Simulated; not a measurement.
# Settings compared: SiN

Run with:

```bash
dft run input.yaml --threads 1 --pin off --max-ram 2560MiB --backend cpu --events-out ev --progress --plain --runs-dir out
```

The input file (plane waves):

```yaml
crystal:
  lattice:
    - [-0.07161187, 2.09849766, 2.06484774]
    - [2.05546643, -0.02302758, 2.01626346]
    - [2.00407857, 1.99852551, 0.02836028]
  atoms:
    - { symbol: "N", position: [0.484062, 0.514263, 0.499254] }
    - { symbol: Si, position: [0.00753, 0.995761, 0.993142] }
kpoints:
  mp_grid: { grid: [7, 7, 8], shift: [0.0, 0.5, 0.5] }
magnetization:
  spin_polarized: false
scf:
  occupations: { method: fermi_dirac }
hamiltonian:
  pseudopotentials: { kind: paw }
  xc: r2scan
basis:
  ecutwfc: 500
output:
  forces: true
  stress: true
  eigenvalues: true
```

Origin of the cell: a known structure type with other elements, at an estimated volume, so it need not be a known compound.

The smearing width isn't typed, so it takes its default of 0.1 eV.

Output of this run (shortened):

```
Pseudopotentials: kind: paw
Pseudopotential: N, paw, valence charge 5, recommended cutoff 500 eV (meta_gga), N.paw
Pseudopotential: Si, paw, valence charge 4, recommended cutoff 500 eV (meta_gga), Si.paw
Functional definition: r2SCAN
  exchange = r2scan_x(k0 = k0, k1 = k1, a1 = a1)
  correlation = r2scan_c
Crystal: 2 atoms, lattice volume = 17.223 Å³
Basis set: ecut = 500 eV, 439 PW (Γ), exchange–correlation on 96×96×96 points (64 copies of the dense FFT grid, shifted against one another)
Bands: 9, of which v1, the nominal top of the filled ones, is band 5 counted from 1 (4 counted from 0)
Symmetry: 1 space group operations
Space group: P1 (ITA 1), of the structure as read, at distance tolerance 2.6e-5 Å
[… 7 lines left out …]
Initial density: superposition of atomic densities (neutral atoms: chi_scale 0, normalization atom), corrected by the library's trained network
Functional: x = r2scan, c = r2scan; τ floored in thin density (d = 2e-4 eV/Å³)
SCF iter   1: F=—  HF=-1022.572162 eV  Δρ=9.26e-3  dr2=6.34e-3  dr2_τ=9.35e-2
SCF iter   2: F=—  HF=-1022.680276 eV  Δρ=6.67e-3  dr2=4.39e-3  dr2_τ=1.65e-4
SCF iter   3: F=—  HF=-1022.683592 eV  Δρ=4.18e-3  dr2=2.75e-3  dr2_τ=3.37e-4
SCF iter   4: F=—  HF=-1022.682707 eV  Δρ=2.06e-3  dr2=5.91e-4  dr2_τ=2.83e-5
SCF iter   5: F=—  HF=-1022.682783 eV  Δρ=1.10e-4  dr2=1.07e-6  dr2_τ=6.63e-8
SCF iter   6: F=—  HF=-1022.682784 eV  Δρ=3.12e-5  dr2=1.73e-7  dr2_τ=9.88e-9
SCF iter   7: F=-1022.682784 eV  HF=-1022.682784 eV  Δρ=7.07e-6  dr2=8.24e-9  dr2_τ=1.16e-10
SCF 1 converged in 7 iterations: F = -1022.682784 eV  dr2 = 8.24e-9
SCF converged after 7 iterations
Free energy (F): -1022.682784 eV
Harris-Foulkes:  -1022.682784 eV  (|F-HF|=1.60e-9)
Internal energy: -1022.660299 eV  (E = F + TS)
E sigma→0 (E₀):  -1022.671541 eV
Entropy (-TS):   -0.022486 eV (-11.243 meV/atom)
Fermi energy:    16.081477 eV
--- Per-component energies (eV) ---
  E_band       = 46.171668
  E_kinetic    = 178.272133
  E_local      = -156.696351  (includes V_loc(G=0)·N_el)
  E_nonlocal   = 70.395561
  E_hartree    = 53.471110
  E_xc         = -114.062704
  E_vxc        = -139.309881  (∫ρ·V_xc dr)
  E_paw        = -647.320236  (= ΣΔE_a)
  E_vpaw       = -20.978452  (= ΣTr[D̂ρ^β])
  E_aug_tail   = 0.000024  (compensation charges beyond the density's cutoff)
  E_vtau       = 7.547645  (kinetic-family band-sum trace: ∫τ·v_τ [+ j·A + Jᵃ·Aᵃ] dr)
  E_ewald      = -406.613839
  E_core_change = -0.105998  (= ΣΔE_core)
  E_smearing   = -0.022486  (= −TS)
  Σ components = -1022.682784   (vs F -1022.682784, Δ=0.00e0)
--- Forces (eV/Å), atoms counted from 1 ---
  atom   1  N      0.299402    -0.246810    -0.060656
  atom   2  Si    -0.299407     0.246812     0.060658
  max |Σ_I F_I| component: 5.13e-6 eV/Å
--- Stress (GPa, compression-positive) ---
       22.367407      -0.249686       0.570015
       -0.249686      24.211496      -0.734954
        0.570015      -0.734954      22.698030
  P = ⅓ Tr σ = 23.0923 GPa (230.923 kbar)
```

The same input was run again with these changes:

1. `scf.initial_density.chi_scale` default → 0.1; `scf.mixing.preconditioner` default → local_kerker
2. `scf.initial_density.chi_scale` default → 0.0
3. `crystal.symmetry` default → { detect: false }
4. `kpoints.mp_grid.shift` [0.0, 0.5, 0.5] → [0.5, 0.5, 0.5]

| run | end | SCF iterations | P (GPa) | max force component (eV/Å) | gap on mesh (eV) | moment (μB) | ΔE(σ→0) (meV/atom) |
| --- | --- | --- | --- | --- | --- | --- | --- |
| base | converged | 7 | 23.09 | 0.299 | – | – | 0 |
| 1 | converged | 7 | 23.09 | 0.299 | – | – | 0.00 |
| 2 | converged | 7 | 23.09 | 0.299 | – | – | 0.00 |
| 3 | converged | 7 | 23.09 | 0.299 | – | – | 0.00 |
| 4 | converged | 7 | 22.92 | 0.285 | – | – | -1.55 |

Energies are compared only where functional, datasets, charge and starting cell are the same.

Caveats of the base run: no moments, though an odd count or open d shells may carry them; the k mesh is coarse if the cell is a metal.

Time of the base run: 3.8 s of wall time on 1 CPU thread(s) of a shared host, from the program's own first density.
